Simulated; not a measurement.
**NaFeO2-type KLaSe2**

Method: PBE, scalar-relativistic; no spin polarisation; PAW, 420 eV, Γ-centred 10×10×10 mesh, 0.05 eV Gaussian smearing; PAW files: the program's generated set soft_2.

```
K La Se
1.0
     2.22531    1.28478    7.67339
    -2.22531    1.28478    7.67339
     0.00000   -2.56957    7.67339
K La Se
1 1 2
Direct
  0.50000 0.50000 0.50000
  0.00000 0.00000 0.00000
  0.26291 0.26291 0.26291
  0.73709 0.73709 0.73709
```

This is a trial structure made by placing the elements on a prototype's sites, so it needn't be the stable form.

The cell above was scaled in volume, and shape and atoms were relaxed at each volume within its symmetry. Energies are counted from the cell above.

| V (Å³/atom) | ΔE (meV/atom) | P from the stress (GPa) |
| --- | --- | --- |
| 31.098 | 10.62 | 1.99 |
| 31.591 | 5.44 | 1.38 |
| 32.250 | 1.30 | 0.65 |
| 32.908 | 0.00 | 0.01 |
| 33.566 | 1.24 | -0.59 |
| 34.224 | 4.75 | -1.11 |
| 35.211 | 13.76 | -1.80 |
| 36.199 | 26.61 | -2.37 |

Q: Do the energies and the pressures agree? Compare −ΔE/ΔV between neighbouring points (1 meV/Å³ = 0.1602 GPa) with the mean of their pressures.

A: 
| interval (Å³/atom) | −ΔE/ΔV (GPa) | mean P (GPa) |
| --- | --- | --- |
| 31.10 to 31.59 | 1.7 | 1.7 |
| 31.59 to 32.25 | 1.0 | 1.0 |
| 32.25 to 32.91 | 0.3 | 0.3 |
| 32.91 to 33.57 | -0.3 | -0.3 |
| 33.57 to 34.22 | -0.9 | -0.9 |
| 34.22 to 35.21 | -1.5 | -1.5 |
| 35.21 to 36.20 | -2.1 | -2.1 |
They differ by 0.01 GPa at most.

Q: What do the two routes give for V0, B0 and B0′?

A: A third-order Birch–Murnaghan fit of the energies: V0 = 32.90 Å³/atom, B0 = 31 GPa, B0′ = 4.6. A polynomial of P in ln V, with B = −dP/d ln V at P = 0: V0 = 32.91 Å³/atom, B0 = 31 GPa, B0′ = 4.5.

B0·V0 = 30.9 GPa × 32.90 Å³ = 6.35 eV/atom sets the scale: near the minimum ΔE ≈ ½ B0 V0 x², with x = V/V0 − 1, and a pressure of 0.3 GPa squeezes the volume by about 1 %. At the ends of the curve: x = −5.5 % predicts 9.5 meV/atom and the run gives 10.6; x = +10.0 % predicts 31.9 meV/atom and the run gives 26.6. The lopsidedness is anharmonic: atoms resist being pushed together more than being pulled apart.

 Spin–orbit coupling, which matters for such heavy elements, is left out.

Wall times with 4 atoms in the input, where recorded: PBE fixed-volume relaxation (7 runs), 59 to 75 s each; PBE single point, 83 s. They ran on 2 threads of Arm Neoverse V2. Launch command: `dft run input.yaml --threads 2 --pin off --max-ram 2662MiB --backend cpu --events-out ev --progress --plain --runs-dir out`. This isn't a like-for-like benchmark. The hosts were shared, and the program was a development build.
